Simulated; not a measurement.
# Two states of CrBrO

```yaml
crystal:
  lattice:
    - [3.21584, 0.00000, 0.00000]
    - [-0.31566, 8.42749, 0.00000]
    - [0.00000, 0.00000, 18.98793]
  atoms:
    - { symbol: Cr, position: [0.22678, 0.10554, 0.44765] }
    - { symbol: Cr, position: [0.73788, 0.90237, 0.54915] }
    - { symbol: O, position: [0.73250, 0.96778, 0.45039] }
    - { symbol: O, position: [0.21035, 0.04097, 0.55235] }
    - { symbol: Br, position: [0.75794, 0.32811, 0.44810] }
    - { symbol: Br, position: [0.23371, 0.68585, 0.55020] }
```

Level: r2SCAN, dipole correction along c with an applied field of -0.221 V/Å; 500 eV; 6×2×1 (shifted by 0, 0.5, 0 steps) mesh; fermi-dirac occupations (width 0.1 eV); the program, fixed geometry.

State A: Cr1 up, Cr2 up (collinear spin). State B: Cr1 up, Cr2 down (collinear spin).

Task: Which state is lower, and how do they differ?

Result: State A is lower by 7.1 meV an atom at zero smearing.

| state | free energy (meV/atom) | largest moment in a small sphere (μB) | net moment (μB/cell) | gap on mesh (eV) | pressure (GPa) | largest force (eV/Å) |
| --- | --- | --- | --- | --- | --- | --- |
| A | 0.0 | 2.47 | 6.00 | 1.11 | -0.5 | 2.93 |
| B | 7.3 | 2.41 | 0.00 | 1.36 | -0.5 | 3.18 |

Origin: a slab in vacuum, so it need not be a known compound. Caveats: the exchange-correlation potential is rough where the density is thin; an odd or shifted mesh can miss the band edges, so this level's true gap may be smaller; atoms or cell far from equilibrium; stress is the mean over slab and vacuum.

Cost: two timed runs behind this (inputs of 6 atoms) took 3.5 min of wall time each, on one thread (processor not recorded). The program was a development build.
